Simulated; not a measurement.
# C in β-Si3N4: two kinds of site compared

Calculated with an electronic-structure code (density functional theory, PAW, plane waves); no spin–orbit coupling unless a column names it. Supercells of about 42 atoms, the single k point (¼, ¼, ¼) without its symmetry partners; each charge state relaxed with PBEsol, HSE06 on those atoms; monopole and alignment terms included (assumed dielectric constant 8). The valence top and gap of the host come from its small cell on a dense mesh, with the band extrema sought between the mesh points, lined up by the mean potential; the HSE06 gap is 5.76 eV. E₀ is the formation energy against the elements with the Fermi level at the valence top. One formula unit forms from the elements with ΔH = -8.33 eV.

```csv
site,change in Si atoms,change in N atoms,charge q,E₀ (eV),moment (μB),nearest atoms at the end (Å)
"C started on a N site at (0.333, 0.667, 0.417)",0,-1,0,3.59,1.0,"Si 1.80, Si 1.80, Si 1.80, N 2.82"
"C started on a N site at (0.333, 0.667, 0.417)",0,-1,−1,6.09,0 (no spin),"Si 1.73, Si 1.74, Si 1.74, N 2.81"
"C started on a Si site at (0.232, 0.406, 0.417)",-1,0,0,6.04,0 (no spin),"N 1.52, N 1.54, N 1.54, N 1.55"
"C started on a Si site at (0.232, 0.406, 0.417)",-1,0,−1,10.75,1.0,"N 1.51, N 1.52, N 1.54, N 1.54"
```

With 3Δμ(Si) + 4Δμ(N) = ΔH, both Δμ ≤ 0, a state costs E = E₀ − ΣΔn·Δμ + q·E_F. The potential of C shifts all rows alike, so it doesn't bear on the site.

Problem. At the Si-rich limit (Δμ(Si) = 0.00, Δμ(N) = -2.08 eV) with the Fermi level at mid-gap (2.88 eV), which site wins among these states?

Solution. C started on a N site at (0.333, 0.667, 0.417), q = −1: 1.13 eV; C started on a Si site at (0.232, 0.406, 0.417), q = 0: 6.04 eV. The first lies 4.91 eV below the second.

Problem. At the N-rich limit (Δμ(Si) = -2.78, Δμ(N) = 0.00 eV) with the Fermi level at mid-gap (2.88 eV), which site wins among these states?

Solution. C started on a N site at (0.333, 0.667, 0.417), q = −1: 3.21 eV; C started on a Si site at (0.232, 0.406, 0.417), q = 0: 3.26 eV. The first lies 0.05 eV below the second, which is within the errors.

States whose charge sits in a host band, or whose spin is in doubt, are left out. One k point without its symmetry partners, a small cell and PBEsol atoms leave errors of several tenths of an eV. Sites or charges missing from the table could lie lower, so a margin could be narrower or wider.

Carbon clearly favours the nitrogen site under Si-rich conditions, whereas the N-rich limit leaves the two sites effectively tied at mid-gap. The shift comes from the reservoirs: replacing N is cheap when nitrogen is scarce, and replacing Si is cheap when silicon is.

On the N site, carbon has one valence electron fewer than the atom it replaces, so it acts as a deep acceptor. The added electron fills the hole and makes carbon isoelectronic with nitrogen, while the Si–C contacts shorten from 1.80 Å to 1.73–1.74 Å, probably through stronger electrostatic attraction to the electropositive Si neighbours. On the Si site carbon is isovalent, but it is too small for the cavity: its C–N contacts of 1.52–1.55 Å are stretched beyond a normal single bond, which suggests a substantial strain cost.

Because the favoured N-site state is negatively charged, a higher Fermi level strengthens its preference, while a lower one would tilt the N-rich balance towards the Si site.

Run times: 7 of the runs behind this (HSE06 single point; inputs of 2 to 42 atoms) took 21 to 90 s of wall time each (median 35 s), on 2 to 7 threads of AMD EPYC 7R13 or Arm Neoverse V2 (where recorded), plus one NVIDIA H100 GPU for 2 of the runs. Some machines were shared with other jobs. The program was a development build.
